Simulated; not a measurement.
Input

```yaml
crystal:
  lattice:
    - [-1.92074317, 1.9205424399, 1.320181676]
    - [1.9205424399, -1.92074317, 1.320181676]
    - [3.1383563723, 3.1383563723, -1.3205493133]
  atoms:
    - { symbol: Mo, position: [0.9999704771, 2.95229e-05, 0.0] }
    - { symbol: Mo, position: [0.7500295229, 0.2499704771, 0.5] }
hamiltonian:
  xc: r2scan
  pseudopotentials:
    kind: paw_fr
    paw:
      Mo: "pseudopotentials/Mo.paw"
basis:
  ecutwfc: 500
  fft_grid_basis: typed
kpoints:
  mp_grid: { grid: [14, 14, 7], shift: [0, 0, 0] }
magnetization:
  noncollinear: true
  spin_orbit: true
scf:
  occupations: { method: fermi_dirac, width: 0.1 }
```

Terminal output

```
Engine: dft, x86_64-unknown-linux-gnu
Pseudopotentials: kind: paw_fr
Pseudopotential: Mo, paw_fr, valence charge 14, recommended cutoff 500 eV (meta_gga) 
Functional definition: r2SCAN
  parameter k0 = 0.174
  parameter k1 = 0.065
  parameter a1 = 4.9479
  exchange = r2scan_x(k0 = k0, k1 = k1, a1 = a1)
  correlation = r2scan_c
non-collinear run that drives no moment, with spin-orbit: no starting moment large enough to seed its density (crystal.atoms[].spin), no starting occupations that ask for one, no magnetisation constraint and no magnetic field, so the semilocal B_xc is pinned to zero
Crystal: 2 atoms, lattice volume = 31.829 Å³
Basis set: ecut = 500 eV, 825 PW (Γ), exchange–correlation on 96×96×144 points (64 copies of the dense FFT grid, shifted against one another)
Bands: 36, of which v1, the nominal top of the filled ones, is band 28 counted from 1 (27 counted from 0)
Symmetry: 4 space group operations + 4 with time reversal
Magnetic group: BNS 15.86 (UNI 93), of the structure as read, at distance tolerance 3.2e-5 Å
k-points: 372 of 1372
Projection manifold: j_resolved (fully-relativistic pseudo-atomic orbitals)
Non-local potential: Mo, projectors of the file, l = 0: 3, l = 1: 4, l = 2: 4, l = 3: 2
PAW form: soft (Blöchl's): semilocal exchange-correlation on the pseudo side does not see the compensation charge
PAW frozen core: Mo, regenerated for the run's functional (the file was generated under x = pbe(κ = 0.804, μ = 0.2195149727645171), c = pbe(β = 0.06672455060314922))
PAW one-centre angular grid: Mo, 590 points (default); XC on 224 Gauss nodes
Initial density: superposition of atomic densities (chi_scale 0.1, normalization cell)
Initial wavefunctions: pseudopotential atomic-orbital guess
Functional: x = r2scan, c = r2scan; τ floored in thin density (d = 2e-4 eV/Å³)
SCF iter   1: F=—  HF=-9924.037983 eV  |F-HF|=—  |Δ(HF+E_count)|=         —  Δρ=9.92e-2  dr2=3.18e0  dr2_τ=2.99e-2  dr2_m=0.00e0 (ungated)  ethr=3.10e-3  |M|=0.00e0 ∫|m|=0.00e0 μB  |m|>n=0.0e0 m-floor=0.0e0 τ_xc=0.0e0  β_m=0.30  ⟨swp⟩=6.2  Hψ=30694  notcnv=0
SCF iter   2: F=—  HF=-9923.511059 eV  |F-HF|=—  |Δ(HF+E_count)|=   5.27e-1  Δρ=7.22e-2  dr2=1.63e0  dr2_τ=1.16e-2  dr2_m=0.00e0 (ungated)  ethr=3.10e-3  |M|=0.00e0 ∫|m|=0.00e0 μB  |m|>n=0.0e0 m-floor=0.0e0 τ_xc=0.0e0  β_m=0.65  ⟨swp⟩=2.9  Hψ=13591  notcnv=0  defer=70
SCF iter   3: F=—  HF=-9923.243639 eV  |F-HF|=—  |Δ(HF+E_count)|=   2.67e-1  Δρ=8.33e-3  dr2=1.39e-2  dr2_τ=3.77e-4  dr2_m=0.00e0 (ungated)  ethr=3.10e-3  |M|=0.00e0 ∫|m|=0.00e0 μB  |m|>n=0.0e0 m-floor=0.0e0 τ_xc=0.0e0  β_m=0.80  ⟨swp⟩=2.0  Hψ=13113  notcnv=0  defer=70
SCF iter   4: F=—  HF=-9923.250130 eV  |F-HF|=—  |Δ(HF+E_count)|=   6.49e-3  Δρ=1.55e-3  dr2=7.92e-4  dr2_τ=1.74e-5  dr2_m=0.00e0 (ungated)  ethr=4.95e-5  |M|=0.00e0 ∫|m|=0.00e0 μB  |m|>n=0.0e0 m-floor=0.0e0 τ_xc=0.0e0  β_m=0.76  ⟨swp⟩=2.5  Hψ=13971  notcnv=0  defer=46
SCF iter   5: F=—  HF=-9923.249922 eV  |F-HF|=—  |Δ(HF+E_count)|=   2.09e-4  Δρ=2.24e-4  dr2=7.69e-6  dr2_τ=2.43e-7  dr2_m=0.00e0 (ungated)  ethr=2.83e-6  |M|=0.00e0 ∫|m|=0.00e0 μB  |m|>n=0.0e0 m-floor=0.0e0 τ_xc=0.0e0  β_m=0.88  ⟨swp⟩=2.5  Hψ=11492  notcnv=0  defer=46
SCF iter   6: F=—  HF=-9923.249929 eV  |F-HF|=—  |Δ(HF+E_count)|=   7.55e-6  Δρ=4.40e-5  dr2=4.13e-7  dr2_τ=1.56e-8  dr2_m=0.00e0 (ungated)  ethr=2.75e-8  |M|=0.00e0 ∫|m|=0.00e0 μB  |m|>n=0.0e0 m-floor=0.0e0 τ_xc=0.0e0  β_m=0.81  ⟨swp⟩=2.7  Hψ=12645  notcnv=0  defer=46
SCF iter   7: F=-9923.249929 eV  HF=-9923.249929 eV  |F-HF|=4.71e-9  |Δ(HF+E_count)|=   6.61e-8  Δρ=6.95e-6  dr2=1.06e-8  dr2_τ=4.10e-10  dr2_m=0.00e0 (ungated)  ethr=3.57e-10  |M|=0.00e0 ∫|m|=0.00e0 μB  |m|>n=0.0e0 m-floor=0.0e0 τ_xc=0.0e0  ⟨swp⟩=3.0  Hψ=14976  notcnv=0
SCF 1 converged in 7 iterations: F = -9923.249929 eV  dr2 = 1.06e-8
SCF converged after 7 iterations
Magnetization: |M| = 0.0000 μB,  M = (+0.0000, +0.0000, +0.0000) μB
Absolute magnetization: 0.0000 μB (∫|m|)
  site 0: m = (+0.0000, +0.0000, +0.0000) μB, |m| = 0.0000 μB  (R = 1.09 Å)
  site 1: m = (+0.0000, +0.0000, +0.0000) μB, |m| = 0.0000 μB  (R = 1.09 Å)
Free energy (F): -9923.249929 eV
Harris-Foulkes:  -9923.249929 eV  (|F-HF|=4.71e-9)
Internal energy: -9923.204780 eV  (E = F + TS)
E sigma→0 (E₀):  -9923.227355 eV
Entropy (-TS):   -0.045149 eV (-22.575 meV/atom)
Fermi energy:    20.435418 eV
--- Per-component energies (eV) ---
  E_band       = -145.998752
  E_kinetic    = 880.168806
  E_local      = -1606.004409  (includes V_loc(G=0)·N_el)
  E_nonlocal   = 284.697583
  E_hartree    = 531.277092
  E_xc         = -356.768306
  E_vxc        = -512.307762  (∫ρ·V_xc dr)
  E_paw        = -6422.732596  (= ΣΔE_a)
  E_vpaw       = -289.131590  (= ΣTr[D̂ρ^β])
  E_aug_tail   = 0.000008  (compensation charges beyond the density's cutoff)
  E_vtau       = 34.028111  (kinetic-family band-sum trace: ∫τ·v_τ [+ j·A + Jᵃ·Aᵃ] dr)
  E_ewald      = -3233.400321
  E_core_change = -0.442636  (= ΣΔE_core)
  E_smearing   = -0.045149  (= −TS)
  E_closure    = 0.000000  (closes the sum)
  Σ components = -9923.249929   (vs F -9923.249929, Δ=0.00e0)
```

Command:

```sh
dft run input.yaml --threads 1 --pin off --max-ram 3584MiB --backend cpu --events-out ev --progress --plain --runs-dir out
```

On 1 thread of Intel(R) Xeon(R) Platinum 8259CL CPU @ 2.50GHz (Skylake/Cascade Lake) (shared host) this took about 150 s of wall time and 150 s of CPU time.
